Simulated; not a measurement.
Computed with DFT PBE, scalar-relativistic, plane waves, PAW. Settings: cutoff 420 eV, Γ-centred meshes spaced at most about 0.3 Å⁻¹, and about 0.25 Å⁻¹ or finer for metals (2π included), Gaussian smearing. No spin polarisation.

All energies are static (0 K, no zero-point motion).

Two relaxed structures of SnPb3Se4:

A. Space group Cmmm (No. 65), orthorhombic, a = 8.742 Å, b = 12.363 Å, c = 4.371 Å. Sn has 6 Se at 3.06 Å; around Pb on a site of symmetry 2/m lie 6 Se at 3.09 Å; Pb on a site of symmetry mmm has 6 Se at 3.12 Å; Se on a site of symmetry m2m is surrounded by 1 Sn at 3.06 Å and 5 Pb at 3.09–3.12 Å; Se on a site of symmetry 2mm has 2 Sn at 3.06 Å and 4 Pb at 3.09–3.12 Å.

B. Space group I4/mmm (No. 139), tetragonal, a = 6.182 Å, c = 12.363 Å. Sn has 6 Se at 3.04–3.09 Å; Pb on a site of symmetry -4m2 is surrounded by 6 Se at 3.09 Å; around Pb on a site of symmetry 4/mmm lie 6 Se at 3.09–3.14 Å; Se on a site of symmetry mmm is surrounded by 4 Pb at 3.09 Å and 2 Sn at 3.09 Å; Se on a site of symmetry 4mm has 1 Sn at 3.04 Å and 5 Pb at 3.09–3.14 Å.

Task: Which placement of the atoms is lower in energy, and by how much?

Result: They are level within the accuracy (under 1 meV/atom apart). The two share one framework of sites and differ in which element sits where. A has Sn and Pb ordered on rock salt sites, space group Cmmm (No. 65), 29.5 Å³/atom and no gap on its mesh; B has Sn and Pb ordered on rock salt sites, space group I4/mmm (No. 139), 29.5 Å³/atom and no gap. Counting Se atoms around Pb and Sn (those within 1.25 times the shortest such distance or 1.15 times the sum of covalent radii, 1.27 where that leaves under three; the shortest distance is added where it exceeds 1.18 times the sum of covalent radii), A has Sn 6 from 3.1 Å, Pb 6 and B has Sn 6, Pb 6. Both come from invented guesses.

For metals, differences of a few meV/atom aren't resolved. Spin–orbit coupling, which can matter for Pb, is left out. The zero gap of Cmmm, I4/mmm may come from the functional, which often closes small gaps. Cells relaxed within their symmetry can be saddle points.
